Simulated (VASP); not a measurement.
## From an unnamed-code input to VASP: BeSe (strained zincblende)

Unnamed-code input

```yaml
crystal:
  lattice:
    - [0.0, 2.6068457282, 2.5608352857]
    - [2.6068457282, 0.0, 2.5608352857]
    - [2.6068457282, 2.6068457282, 0.0]
  atoms:
    - { symbol: Be, position: [0.0, 0.0, 0.0] }
    - { symbol: Se, position: [0.25, 0.25, 0.25] }
kpoints:
  mp_grid: { grid: [8, 8, 8] }
  band_path:
    path:
      - [0.0, 0.0, 0.0]
      - [-0.5, -0.5, 0.0]
      - [-0.375, -0.375, 0.25]
      - [-0.375, 0.0, 0.375]
      - [0.0, 0.0, 0.5]
      - [-0.5, -0.25, 0.25]
    npoints: 1
hamiltonian:
  xc: r2scan
scf:
  occupations: { method: fixed }
  n_extra_bands: 4
output:
  forces: true
  stress: true
  eigenvalues: true
  write_density: true
  write_potential: true
  elf: true
  volumetric_format: npy
```

Question: Which VASP files do the same job?

Answer: 

INCAR

```
NELM = 120
EDIFF = 1E-7
LCHARG = .FALSE.
LWAVE = .FALSE.
ALGO = Normal
SIGMA = 0.01
ISIF = 2
LREAL = .FALSE.
PREC = Accurate
NSW = 0
METAGGA = R2SCAN
IBRION = -1
LASPH = .TRUE.
NBANDS = 11
ISMEAR = 0
ENCUT = 520
```

KPOINTS

```
KPOINTS created by Atomic Simulation Environment
0
Gamma
8 8 8
0 0 0
```

KPOINTS_OPT

```
special points
6
Reciprocal
0.0000000000 0.0000000000 0.0000000000 1
-0.5000000000 -0.5000000000 0.0000000000 1
-0.3750000000 -0.3750000000 0.2500000000 1
-0.3750000000 0.0000000000 0.3750000000 1
0.0000000000 0.0000000000 0.5000000000 1
-0.5000000000 -0.2500000000 0.2500000000 1
```

POSCAR

```
Be Se
 1.0000000000000000
     0.0000000000000000    2.6068457282000002    2.5608352857000001
     2.6068457282000002    0.0000000000000000    2.5608352857000001
     2.6068457282000002    2.6068457282000002    0.0000000000000000
 Be  Se
   1   1
Cartesian
  0.0000000000000000  0.0000000000000000  0.0000000000000000
  1.3034228640999999  1.3034228640999999  1.2804176428499998
```

VASP ran with the recommended PBE PAW datasets (8 valence electrons in the cell). Other inputs would serve too.

|  | unnamed code | VASP |
| --- | --- | --- |
| gap between bands v and c | 3.00 eV | 3.00 eV |
| least direct gap | 4.88 eV | 4.88 eV |
| pressure | -0.9 GPa | -0.7 GPa |

Datasets and cutoffs are each program's own. VASP's cell holds 8 valence electrons and the unnamed code's 18. The unnamed code's stress includes a Pulay correction; VASP's doesn't.

The r2SCAN single point behind this (2 atoms in its input) took 56 s (wall time) on one MPI rank of Intel Xeon Platinum 8488C. Launch command: `mpirun -np 1 vasp_std`. The host was shared, so the time is rough.
